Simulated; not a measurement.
Input deck for the program, then the block of the output on the nuclei.

The cell is a diffraction structure from the COD, relaxed with PBE at fixed cell and then changed (z compressed by 1 %, ions relaxed).

```yaml
crystal:
  lattice:
    - [5.14204, 0.0, 0.0]
    - [0.0, 5.20869, 0.0]
    - [-0.8464447908, 0.0, 5.1895704653]
  atoms:
    - { symbol: Zr, position: [0.276810066, 0.0422991953, 0.209795405] }
    - { symbol: Zr, position: [0.723189934, 0.5422991953, 0.290204595] }
    - { symbol: Zr, position: [0.723189934, 0.9577008047, 0.790204595] }
    - { symbol: Zr, position: [0.276810066, 0.4577008047, 0.709795405] }
    - { symbol: O, position: [0.0719223337, 0.3389228963, 0.3392046845] }
    - { symbol: O, position: [0.9280776663, 0.8389228963, 0.1607953155] }
    - { symbol: O, position: [0.9280776663, 0.6610771037, 0.6607953155] }
    - { symbol: O, position: [0.0719223337, 0.1610771037, 0.8392046845] }
    - { symbol: O, position: [0.4479018913, 0.7580565838, 0.4794765217] }
    - { symbol: O, position: [0.5520981087, 0.2580565838, 0.0205234783] }
    - { symbol: O, position: [0.5520981087, 0.2419434162, 0.5205234783] }
    - { symbol: O, position: [0.4479018913, 0.7419434162, 0.9794765217] }
kpoints:
  mp_grid: { grid: [6, 6, 6] }
scf:
  occupations: { method: fermi_dirac, width: 0.02 }
hamiltonian:
  xc: pbe
  pseudopotentials: { kind: paw }
output:
  forces: true
  stress: true
  populations: true
  efg:
    quadrupole_moments_barn: { Zr: -0.176, O: -0.02558 }
    contact_densities: true
relax:
  f_tol: 0.02
  max_steps: 60
```

```sh
dft run input.yaml --threads 4 --pin off --max-ram 8192MiB --backend cpu --events-out ev --progress --plain --runs-dir out
```

The run relaxes the ions first, and the block belongs to the relaxed positions.

Of the output, the block on the nuclei alone is shown; the set-up, the SCF iterations, energies, forces and stress are cut. One atom of each set with nearly equal values is shown.

```
--- PAW observables at the nuclei: V_zz in 10²¹ V/m², potentials from the cell's mean, atoms counted from 1 ---
  atom   1  Zr V_zz =    +6.149345   η = 0.1027   by run symmetry: allowed   C_q = -26.1695 MHz
            electrostatic potential = -5925.741012 V   contact ρ = 490528.109242 e/Å³
  atom   5  O  V_zz =    +1.190501   η = 0.8858   by run symmetry: allowed   C_q = -0.7364 MHz
            electrostatic potential = -628.079325 V   contact ρ = 2156.842995 e/Å³
  atom   9  O  V_zz =    -1.147788   η = 0.9954   by run symmetry: allowed   C_q = +0.7099 MHz
            electrostatic potential = -627.602555 V   contact ρ = 2156.479025 e/Å³
```

The relaxation (5 steps) took 35 s of wall time (2.3 min of CPU time) and 0.92 GiB at its peak, on 4 threads of Arm Neoverse V2 (aarch64; 8 cores open to the job, memory cap 8.0 GiB, no GPU), a shared host with a load of 0.5 a core.

Without spin–orbit coupling (the program notes it for Zr) the gradients can shift by some per cent, and by up to a factor of two, as the program warns. At this changed cell the PBE pressure is 6 GPa.
